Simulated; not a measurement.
Single points with r2SCAN, PAW, spin-restricted, at the geometries given.

**Question.** Rank them by the largest force on an atom, smallest first.
A.
BaSr (500 eV, 5×5×5 mesh on the cell that ran, as a rule the primitive one, fermi-dirac 0.1 eV)
```cif
data_structure
_symmetry_space_group_name_H-M 'P 1'
_symmetry_Int_Tables_number 1
_cell_length_a 4.7237
_cell_length_b 4.7228
_cell_length_c 4.7307
_cell_angle_alpha 60.161
_cell_angle_beta 60.238
_cell_angle_gamma 60.032
_cell_volume 74.87
loop_
_atom_site_label
_atom_site_type_symbol
_atom_site_fract_x
_atom_site_fract_y
_atom_site_fract_z
_atom_site_occupancy
Ba1 Ba 0.99527 0.98906 0.99672 1
Sr1 Sr 0.48024 0.51167 0.50140 1
```
B.
Cs2KZnF6 (500 eV, 4×4×4 mesh on the cell that ran, as a rule the primitive one, methfessel-paxton 0.1182 eV)
```
Zn K Cs F
1.0
     0.04675    4.70750    4.60257
     4.63170   -0.02420    4.67352
     4.60463    4.75138    0.00287
Zn K Cs F
1 1 2 6
Direct
  0.02124 0.99358 0.99810
  0.49612 0.50725 0.51472
  0.24527 0.24648 0.24590
  0.76402 0.74818 0.73817
  0.20449 0.22230 0.77992
  0.79119 0.78433 0.21483
  0.78981 0.20639 0.20945
  0.23743 0.78312 0.77880
  0.20732 0.78901 0.21234
  0.77962 0.21778 0.78263
```
C.
SnPt (500 eV, 5×5×5 mesh on the cell that ran, as a rule the primitive one, fermi-dirac 0.1 eV)
```
Sn Pt
1.0
    -0.01974    3.12535    3.10346
     3.08655   -0.03254    3.11626
     3.05220    3.10380    0.00181
Sn Pt
1 1
Cartesian
  3.3246 5.9195 3.3558
  2.7615 2.9130 3.5172
```

**Answer.** A (0.07 eV/Å), C (1.17 eV/Å), B (1.47 eV/Å).

Origins: Cs2KZnF6, a cell with some sites substituted; BaSr, a cell with some sites substituted; SnPt, a cell with a point defect. Caveats for one or more cells: many states at the Fermi level without spin polarisation, so a magnetic state may lie lower; the k mesh is coarse if the cell is a metal.

Cost: 3 timed runs behind this (inputs of 2 to 10 atoms) took 44 s to 2.9 min of wall time each, on 2 threads (processor not recorded). The program was a development build.
